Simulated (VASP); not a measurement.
Input of a VASP 6.6.1 run:

The input INCAR:

```
ALGO = Fast ; EDIFF = 1E-7
ENCUT = 520 ; GGA = PS
ISIF = 2 ; ISMEAR = 0
LASPH = T ; LCHARG = T
LREAL = F ; LVHAR = T
LWAVE = F ; NELM = 80
PREC = Accurate ; SIGMA = 0.02
```

File KPOINTS:

```
k-points
0
Gamma
  7 5 7
```

The input POSCAR:

```
MgSe                                    
1.0
    4.1867114257      0.0000000000      0.0000000000
    0.0000000000      5.9209040800      0.0000000000
    0.0000000000      0.0000000000      4.2057248458
  Mg              Se            
     2     2
Direct
     0.0000000000000000    0.0003478855770114    0.0000000000000000
     0.5000000000000000    0.5003478855770114    0.5000000000000000
     0.0000000000000000    0.2496521144229886    0.5000000000000000
     0.5000000000000000    0.7496521144229886    0.0000000000000000
```

Potentials or basis: VASP PAW PBE potentials, release 64 (Mg, Se).

The run is started by

```console
$ cat potpaw_PBE.64/Mg/POTCAR potpaw_PBE.64/Se/POTCAR > POTCAR
$ mpirun -np 1 vasp_std > vasp.out
```

**Question.** Predict the largest force.

**Answer.** 0.006 eV/Å.

**Question.** What does it give for the pressure?

**Answer.** 0.2 GPa.

Forces on the atoms (eV/Å):
```
Mg   0.000  0.006  0.000
Mg   0.000  0.006  0.000
Se   0.000 -0.006  0.000
Se   0.000 -0.006  0.000
```

Caveat: the PAW data sets were made with another functional, which shifts forces and pressure a little.

Timing: the VASP run behind this (4 atoms in its input) took 70 s on one MPI rank of AMD EPYC 7R13 (Zen 3). The host was shared with other jobs, which can slow a run.
